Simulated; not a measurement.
# What a trial cell of Cu₂Mo relaxes into

Level of theory: DFT PBE, scalar-relativistic, plane waves, PAW. Cutoff 420 eV, Γ-centred k mesh, Gaussian smearing, no spin polarisation in the final step.

Cu₂Mo was placed on the cubic Laves (C15) structure type (Fd-3m, No. 227), with Mo in place of Mg, at a guessed volume.

```
CELL_PARAMETERS angstrom
0.00000 3.43798 3.43798
3.43798 0.00000 3.43798
3.43798 3.43798 0.00000
ATOMIC_POSITIONS crystal
Cu 0.62500 0.62500 0.62500
Cu 0.12500 0.62500 0.62500
Cu 0.62500 0.62500 0.12500
Cu 0.62500 0.12500 0.62500
Mo 0.00000 0.00000 0.00000
Mo 0.25000 0.25000 0.25000
```

Cell and atoms relax at zero pressure; the relaxation can't lower the symmetry of the start. After a coarse first stage the cell is made exact in the group found at 0.06 Å.

The zero of energy is the elements' standard structures at the same level; no fitted shifts are applied.

Describe the relaxed structure.

It keeps Fd-3m (No. 227). The result has the cubic Laves (C15) structure. Conventional cell: a = 6.779 Å. Around Cu lie 6 Cu at 2.40 Å and 6 Mo at 2.81 Å; Mo is coordinated by 12 Cu at 2.81 Å and 4 Mo at 2.94 Å.

```xyz
6
Lattice="0.0000 3.3896 3.3896 3.3896 0.0000 3.3896 3.3896 3.3896 0.0000" Properties=species:S:1:pos:R:3 pbc="T T T"
Cu    4.2370    4.2370    4.2370
Cu    4.2370    2.5422    2.5422
Cu    2.5422    2.5422    4.2370
Cu    2.5422    4.2370    2.5422
Mo    0.0000    0.0000    0.0000
Mo    1.6948    1.6948    1.6948
```

What are its volume, energy, density and gap?

The volume per atom is 12.98 Å³. The density is 9.51 g/cm³ and the energy over the elements is 0.21 eV/atom. The gap on the 10×10×10 mesh is 0 eV (a metal).

The final run used a 10×10×10 mesh on its 6-atom cell and 0.10 eV smearing. For metals, differences of a few meV/atom aren't resolved. A later test with randomly moved atoms came back to it. The steps took of the order of 26 core-seconds in all.

Cost: 5 runs of about 2.9 core-minutes in all, on Intel Xeon 6975P-C (Granite Rapids) (shared hosts).